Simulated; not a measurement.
SrTe2Pb as one 4-atom ordering (P4/mmm) on the rocksalt lattice, relaxed with r2SCAN. The symmetry is P4/mmm (No. 123, tetragonal); a = 4.680 Å, c = 6.649 Å in the conventional setting, 36.41 Å³ an atom. Pb has 6 Te at 3.31–3.32 Å; Te has 4 Sr at 3.31 Å and 2 Pb at 3.32 Å; Sr has 6 Te at 3.31–3.32 Å; Te has 4 Pb at 3.31 Å and 2 Sr at 3.32 Å.

```
CELL_PARAMETERS angstrom
4.67994 0.00000 0.00000
0.00000 4.67994 0.00000
0.00000 0.00000 6.64924
ATOMIC_POSITIONS crystal
Pb 0.00000 0.00000 0.00000
Te 0.00000 0.00000 0.50000
Sr 0.50000 0.50000 0.50000
Te 0.50000 0.50000 0.00000
```

The questions ask for values computed with an electronic-structure code on this geometry. Note: simulated data, non-magnetic, for a generated structure that need not be the stable one.

Task: Is there a gap with PBE, and of what kind?

Result: With PBE the valence top lies at A and the conduction bottom at R, 1.14 eV higher; the smallest vertical gap, at R, is 1.18 eV.

Task: What does r2SCAN give for the gap (6×6×4 mesh)?

Result: r2SCAN gives a direct gap of 1.45 eV at R. The gap differs by +0.31 eV from PBE's.

Task: How does the gap change from PBE to HSE06 (4×4×4)?

Result: The HSE06 gap is direct at R: 1.58 eV. The gap differs by +0.44 eV from PBE's.

Spin-orbit coupling is left out; in compounds of Pb, Bi, Tl or Hg it can lower a gap by up to about 1 eV, split its edges or invert the bands.

The meshes of the hybrids are coarse, so their gaps aren't converged to the digits shown.

Wall time of the runs with 4 atoms in the input: PBE band structure, 12 s; PBE relaxation, 17 s; r2SCAN single point, 17 s; r2SCAN relaxation, 47 s; HSE06 single point, 3.4 min. They ran on 2 threads (processor not recorded). Launch command: `dft run input.yaml --threads 2 --pin off --max-ram 2211MiB --backend cpu --events-out ev --progress --plain --runs-dir out`. This isn't a like-for-like benchmark. The program was a development build.
